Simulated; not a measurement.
## Equation of state of iron, diamond

These are results of an electronic-structure code, DFT, PBEsol, plane waves (420 eV) with PAW, scalar-relativistic, not measurements. (PAW data from PBE, frozen cores regenerated.)

The cell is scaled uniformly from the relaxed one, with fractional coordinates and shape fixed. Energies are extrapolated to zero smearing, pressures are those at the given smearing. Magnetic state: spin not included.

```
V (Å³/atom)  E − E₀ (meV/atom)  P (GPa)
     12.217              133.5    29.50
     12.772               54.0    17.43
     13.327               12.0     7.76
     13.883                0.0    -0.01
     14.438               12.3    -6.25
     14.993               43.9   -11.27
     15.548               91.2   -15.29
```

Fit a third-order Birch-Murnaghan equation.

V₀ = 13.86 Å³/atom, B₀ = 175 GPa, B₀′ = 4.4.

Timing: 7 timed runs behind this (PBEsol equation of state; inputs of 2 atoms) took 1.3 to 2.4 s of wall time each (median 1.8 s), on 2 threads of Intel Xeon Platinum 8375C (Ice Lake). The hosts were shared, and the program was a development build.
